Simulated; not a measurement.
Structure: a free-standing 1T monolayer of CaI₂, at its r2SCAN minimum. In-plane lattice: a = 4.518 Å, b = 4.518 Å, γ = 120.0°; thickness between the outer nuclei 3.52 Å. Around Ca lie 6 I at 3.15 Å; around I lie 3 Ca at 3.15 Å.

```
CELL_PARAMETERS angstrom
4.51781 0.00000 0.00000
-2.25891 3.91254 0.00000
0.00000 0.00000 31.21016
ATOMIC_POSITIONS crystal
Ca 0.00000 0.00000 0.28837
I 0.33333 0.66667 0.34482
I 0.66667 0.33333 0.23191
```
The sheet repeats along a and b alone.

The questions ask for values computed with an electronic-structure code on this geometry. All values are calculated for a non-magnetic cell, which may be hypothetical.

Given (6×6×1 mesh): The PBE gap is indirect, 3.90 eV (Γ to M), below the direct gap of 4.42 eV at Γ–M (0.67 of the way from Γ).

(1) What does LDA give for the gap (6×6×1 mesh)?

(2) Estimate the gap with HSE06+SOC on 6×6×1.

(3) Order these levels by the gap that they give, smallest first.
A. r2SCAN
B. r2SCAN0
C. PBE
D. LDA
E. PBE0
F. HSE06

## Answers

(1) The LDA gap is indirect, 3.74 eV (Γ to M), below the direct gap of 4.26 eV at Γ–M (0.67 of the way from Γ). The gap differs by -0.16 eV from PBE's.

(2) HSE06+SOC gives an indirect gap of 4.68 eV, from Γ to M; the least direct gap is 5.26 eV at Γ. Spin-orbit coupling itself accounts for -0.37 eV. The gap differs by +0.78 eV from PBE's.

(3) D (3.74 eV), C (3.90 eV), A (4.41 eV), F (5.05 eV), E (5.77 eV), B (6.08 eV).

Only the levels marked +SOC include spin-orbit coupling.

Set aside, since their points miss a band edge that the other levels read or their mesh is too coarse: Hartree-Fock.

Cost: 9 timed runs behind this (inputs of 3 atoms) took 4.3 s to 2.5 min of wall time each (median 20 s), on 2 threads of AMD EPYC 7R13 (Zen 3), plus one NVIDIA H100 GPU for 6 of the runs. Among them: LDA single point, 4.3 s on 2 threads; r2SCAN0 single point, 86 s on one NVIDIA H100 GPU, with 2 threads. Each time covers all that its run computed. The hosts were shared, so the times are rough. The program was a development build.
